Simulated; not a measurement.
# In started on an O site and O started on an In site, 2.18 Å apart on the ideal sites in bixbyite In2O3, 80 atoms, charge 0

Method: DFT, PBEsol, PAW, plane waves.

Command:

```sh
dft run in.yaml --threads 8 --pin off --max-ram 118750MiB --runs-dir r --events-out ev --progress --plain --backend cuda --devices 0, --max-vram 170GiB
```

The input less its lattice and atoms:

```yaml
crystal:
  symmetry: { detect: false }
kpoints:
  mp_grid: { grid: [1, 1, 1], shift: [0.25, 0.25, 0.25] }
hamiltonian:
  xc: pbesol
scf:
  occupations: { method: fermi_dirac, width: 0.01 }
relax:
  f_tol: 0.03
  max_steps: 80
  escape_saddle: false
  adjacent_minimum: "off"
output:
  forces: true
  eigenvalues: true
  populations: true
```

Start:

```
In O
1.0
    10.16144    0.00000    0.00000
     0.00000   10.16144    0.00000
     0.00000    0.00000   10.16144
In O
32 48
Direct
  0.24965 0.24968 0.25027
  0.46850 0.00614 0.24776
  0.03159 0.00037 0.74794
  0.24889 0.46413 0.99924
  0.74978 0.03334 0.00101
  0.99914 0.25065 0.46832
  0.99826 0.75066 0.03218
  0.03397 0.49974 0.24681
  0.25081 0.03161 0.50121
  0.50060 0.25440 0.03183
  0.60936 0.34578 0.38248
  0.53142 0.50019 0.24851
  0.74744 0.53452 0.00123
  0.24876 0.96854 0.00086
  0.49840 0.24748 0.53498
  0.53395 0.00160 0.74772
  0.96493 0.00020 0.24763
  0.74859 0.46504 0.50120
  0.25033 0.53727 0.50003
  0.00454 0.75238 0.53612
  0.99777 0.25107 0.96253
  0.25079 0.75238 0.24846
  0.50024 0.74733 0.46691
  0.25015 0.25062 0.74992
  0.46970 0.49919 0.74923
  0.74947 0.75321 0.75083
  0.24938 0.74870 0.74612
  0.74810 0.74963 0.24806
  0.75089 0.24939 0.74599
  0.96381 0.50231 0.74852
  0.74945 0.96808 0.49753
  0.49940 0.75040 0.96627
  0.39128 0.15436 0.38310
  0.10875 0.15112 0.61831
  0.38169 0.38566 0.15658
  0.38307 0.61016 0.34613
  0.61855 0.11022 0.15111
  0.15411 0.38445 0.39226
  0.34790 0.37937 0.61038
  0.15665 0.61746 0.10928
  0.11153 0.34782 0.11679
  0.11676 0.11072 0.34110
  0.34272 0.12027 0.10979
  0.61138 0.65413 0.11922
  0.38805 0.84729 0.11623
  0.84711 0.88430 0.11009
  0.65391 0.38146 0.11045
  0.88114 0.10951 0.84608
  0.65833 0.12135 0.60982
  0.84514 0.11444 0.39371
  0.38519 0.11287 0.65229
  0.75338 0.24975 0.25316
  0.89140 0.34429 0.61785
  0.89163 0.15373 0.11840
  0.88310 0.39173 0.34337
  0.88207 0.61152 0.15364
  0.10693 0.84610 0.88285
  0.11921 0.60812 0.65240
  0.11870 0.39083 0.84291
  0.10973 0.65638 0.37920
  0.61873 0.89189 0.34834
  0.11885 0.88955 0.15610
  0.34158 0.88115 0.39207
  0.15386 0.88119 0.60884
  0.34374 0.61728 0.88987
  0.39058 0.34402 0.88177
  0.60862 0.15221 0.88439
  0.15293 0.11546 0.88808
  0.89009 0.65644 0.88044
  0.88209 0.89196 0.65771
  0.65694 0.88279 0.88899
  0.61225 0.84556 0.61836
  0.38904 0.65639 0.61713
  0.88781 0.84678 0.38045
  0.62024 0.60848 0.84826
  0.62006 0.39090 0.65572
  0.38357 0.88792 0.84781
  0.84220 0.62191 0.60761
  0.65442 0.61733 0.38985
  0.84330 0.38345 0.89002
```

Steps:

```
 step  energy less the first (eV)  largest force component (eV/Å)
start                       0.000                           8.786
    1                      -5.473                           3.819
    2                      -7.446                           1.361
    3                      -8.565                           0.983
    4                      -9.269                           1.046
    5                      -9.900                           1.764
    6                     -10.680                           2.008
    7                     -11.432                           1.994
    8                     -12.094                           1.319
    9                     -12.530                           1.993
   10                     -12.948                           0.876
   11                     -13.282                           0.774
   12                     -13.513                           0.334
   13                     -13.707                           0.376
   14                     -13.884                           0.389
   15                     -14.043                           0.622
   16                     -14.163                           0.388
   17                     -14.226                           0.226
   18                     -14.230                           0.596
   19                     -14.266                           0.104
   20                     -14.269                           0.036
   21                     -14.270                           0.013
```

End:

```xyz
80
Lattice="10.1614 0.0000 0.0000 0.0000 10.1614 0.0000 0.0000 0.0000 10.1614" Properties=species:S:1:pos:R:3 pbc="T T T"
In    2.5012    2.5641    2.4842
In    4.7457    0.0287    2.5236
In    0.3142    0.0337    7.5984
In    2.5057    4.7902   10.1413
In    7.6047    0.3640   10.1222
In    0.1485    2.7330    4.8282
In   10.1333    7.6607    0.3362
In    0.3221    5.1362    2.5171
In    2.4958    0.3885    5.0597
In    5.0442    2.5550    0.3117
In    7.6886    2.6581    2.3411
In    5.3126    5.2230    2.4358
In    7.5924    5.4578   10.1419
In    2.5090    9.8520   10.1525
In    5.0118    2.5252    5.4366
In    5.3711    0.0284    7.6346
In    9.8018    0.0068    2.5285
In    7.6743    4.8152    5.1041
In    2.5097    5.4846    5.0861
In   10.1350    7.6686    5.4317
In   10.1470    2.5819    9.7742
In    2.4882    7.6908    2.5383
In    5.0136    7.6350    4.7298
In    2.5370    2.5678    7.6474
In    4.7139    5.1070    7.5843
In    7.5805    7.6314    7.6554
In    2.4990    7.6629    7.6172
In    7.5997    7.6435    2.5349
In    7.6211    2.5381    7.5443
In    9.8056    5.1471    7.6607
In    7.5227    9.6969    5.1741
In    5.0277    7.6580    9.7939
O     3.9829    1.6556    3.8297
O     1.1517    1.6227    6.3099
O     3.8433    4.0008    1.5362
O     3.8170    6.2672    3.4923
O     6.2748    1.1700    1.5342
O     1.5954    3.9712    3.9082
O     3.4718    3.9144    6.1891
O     1.5369    6.3333    1.1039
O     1.0726    3.5635    1.1845
O     1.1461    1.1938    3.4892
O     3.4989    1.2251    1.0989
O     6.1710    6.7158    1.1591
O     3.9312    8.6272    1.1931
O     8.5634    8.9861    1.1057
O     6.5670    3.9631    1.1539
O     8.9393    1.1489    8.5527
O     6.5519    1.1766    6.1896
O     8.9000    1.1978    4.8987
O     3.8363    1.1355    6.6378
O     8.1347    1.0382    3.6403
O     9.0787    3.6308    6.3260
O     9.0679    1.5848    1.1458
O     8.9142    3.9487    3.5286
O     8.9185    6.2146    1.5749
O     1.0816    8.6294    8.9571
O     1.1670    6.2424    6.6503
O     1.1848    4.0085    8.5916
O     1.0733    6.6977    3.8780
O     6.2183    8.9817    3.5175
O     1.1701    9.0898    1.5574
O     3.4760    9.0346    3.9512
O     1.5343    9.0094    6.1869
O     3.4837    6.3146    9.0198
O     3.9605    3.5571    8.9430
O     6.1892    1.6158    8.9336
O     1.5420    1.2308    9.0471
O     9.0127    6.6744    8.9829
O     8.9267    9.0143    6.7166
O     6.6012    8.9868    9.0463
O     6.1109    8.5479    6.3216
O     3.9163    6.6802    6.2710
O     8.9987    8.6244    3.8946
O     6.2459    6.1912    8.5763
O     6.2547    3.9684    6.4880
O     3.8349    9.0808    8.5860
O     8.5636    6.3466    6.2016
O     6.5780    6.1794    3.9179
O     8.5346    3.8941    9.0485
```

The run converged.

Time: 17 s of wall time on one NVIDIA GB200 with 8 processor threads, on a host shared with other runs; peak host memory 1.9 GiB.

Problem. How much energy did the relaxation gain, and which atom moved most?

Solution. 14.27 eV in 21 steps, from a start with small random displacements; atom 11 (In) moved 2.32 Å, the median atom 0.07 Å (drift of the whole cell removed).

The one k point has no symmetry partners, which can distort the end along one axis.
